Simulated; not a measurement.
Structure search: one Cd₃O candidate

These are results of DFT PBE, scalar-relativistic, plane waves, PAW, not measurements. Cutoff 420 eV, Gaussian smearing, Γ-centred meshes. Cell and atoms relax first on a coarse mesh, the cell is then made exact in the group found at 0.06 to 0.08 Å, and last on a converged mesh; the steps can't lower the symmetry of their start. No spin polarisation.

This trial cell of Cd₃O was written down by chemical analogy (P-3m1, No. 164). Its size is a guess.

```cif
data_structure
_symmetry_space_group_name_H-M 'P-3m1'
_symmetry_Int_Tables_number 164
_cell_length_a 3.2500
_cell_length_b 3.2500
_cell_length_c 8.4400
_cell_angle_alpha 90.000
_cell_angle_beta 90.000
_cell_angle_gamma 120.000
_cell_volume 77.20
loop_
_atom_site_label
_atom_site_type_symbol
_atom_site_symmetry_multiplicity
_atom_site_Wyckoff_symbol
_atom_site_fract_x
_atom_site_fract_y
_atom_site_fract_z
_atom_site_occupancy
Cd1 Cd 2 d 0.66667 0.33333 0.85000 1
Cd2 Cd 1 b 0.00000 0.00000 0.50000 1
O1 O 1 a 0.00000 0.00000 0.00000 1
```

Energies over the elements count from the elements' standard structures at the same level (O₂ as a molecule), with no fitted energy shifts.

Problem. Which structure results?

Solution. The symmetry stays P-3m1 (No. 164). The volume per atom shrinks by 4.2 %, from 19.3 to 18.5 Å³. The shortest distance goes from 2.26 Å (Cd–O) to 2.41 Å (Cd–O). The ratio c/a of the conventional cell changes by a factor of 0.87. Conventional cell: a = 3.360 Å, c = 7.564 Å. Around Cd on a site of symmetry 3m lie 3 O at 2.41 Å, 3 Cd at 3.05 Å and 9 Cd at 3.36–3.44 Å; Cd on a site of symmetry -3m has 6 Cd at 3.05 Å, 6 Cd at 3.36 Å and 2 O at 3.78 Å; O has 6 Cd at 2.41 Å, 6 O at 3.36 Å and 2 Cd at 3.78 Å.

```cif
data_structure
_symmetry_space_group_name_H-M 'P-3m1'
_symmetry_Int_Tables_number 164
_cell_length_a 3.3603
_cell_length_b 3.3603
_cell_length_c 7.5636
_cell_angle_alpha 90.000
_cell_angle_beta 90.000
_cell_angle_gamma 120.000
_cell_volume 73.96
loop_
_atom_site_label
_atom_site_type_symbol
_atom_site_symmetry_multiplicity
_atom_site_Wyckoff_symbol
_atom_site_fract_x
_atom_site_fract_y
_atom_site_fract_z
_atom_site_occupancy
Cd1 Cd 2 d 0.66667 0.33333 0.81183 1
Cd2 Cd 1 b 0.00000 0.00000 0.50000 1
O1 O 1 a 0.00000 0.00000 0.00000 1
```

Problem. Give its energy and gap.

Solution. The formation energy is −0.43 eV/atom. The gap on the 12×12×6 mesh of the 4-atom cell is 0 eV (a metal).

The last run used Gaussian smearing of 0.10 eV. A later test with randomly moved atoms ended 4 meV/atom lower on a coarse mesh, in P2/c at a loose tolerance, which is no clear verdict on its stability. Another cell of the same search, in P-3m1, lies 39 meV/atom lower, so this cell isn't the stable form at this level.

Wall times, where recorded: PBE single point (2 runs, 4 atoms), 3.4 to 3.5 s each; PBE cell relaxation (3 runs, 4 to 8 atoms), 8.2 to 47 s each. They ran on one thread of AMD EPYC 9R45 (Zen 5). Launch command: `dft run input.yaml --threads 1 --pin off --max-ram 2560MiB --backend cpu --events-out ev --progress --plain --runs-dir out`. This isn't a like-for-like benchmark. The hosts were shared, and the program was a development build.
